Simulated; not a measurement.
Method: DFT PBE, scalar-relativistic, plane waves, PAW. Settings: cutoff 420 eV, Γ-centred meshes spaced at most about 0.3 Å⁻¹, and about 0.25 Å⁻¹ or finer for metals (2π included), Gaussian smearing. No spin polarisation.

Temperature and zero-point effects are left out.

Two forms of Ge3SbSe were relaxed alike.

A. Space group P4mm (No. 99), tetragonal, a = 4.768 Å, c = 5.919 Å. Ge on a site of symmetry 2mm is surrounded by 2 Se at 2.90 Å, 2 Sb at 2.92 Å, 2 Ge at 2.95 Å and 4 Ge at 3.37 Å; Ge on a site of symmetry 4mm has 1 Se at 2.53 Å, 4 Ge at 2.95 Å, 4 Sb at 3.37 Å and 1 Se at 3.39 Å; around Sb lie 4 Ge at 2.92 Å and 4 Ge at 3.37 Å; Se has 1 Ge at 2.53 Å and 4 Ge at 2.90 Å.

B. Space group Pm-3m (No. 221), cubic, a = 5.157 Å. Ge has 2 Se at 2.58 Å, 4 Sb at 3.65 Å and 8 Ge at 3.65 Å; Sb has 12 Ge at 3.65 Å (long against covalent radii, as for large ions); Se has 6 Ge at 2.58 Å.

Problem. Which is lower in energy, and by how much?

Solution. A is lower, by 0.33 eV/atom. A has space group P4mm (No. 99), 26.9 Å³/atom and no gap on its mesh; B has the antiperovskite type, space group Pm-3m (No. 221), 27.4 Å³/atom and no gap. Counting Ge or Sb atoms around Se (for each partner element, those within 1.25 times its shortest distance or 1.15 times the sum of covalent radii, where it is the nearest in units of that sum or under 1.3; a plus sign parts groups by distance over the sum of covalent radii), A has Se 1+4 and B has Se 6. Even the lower one lies +0.26 eV/atom against the reference forms of the elements (uncorrected), so neither is stable at this level. Both come from invented guesses.

Spin–orbit coupling, which can matter for Sb, is left out. Cells relaxed within their symmetry can be saddle points.
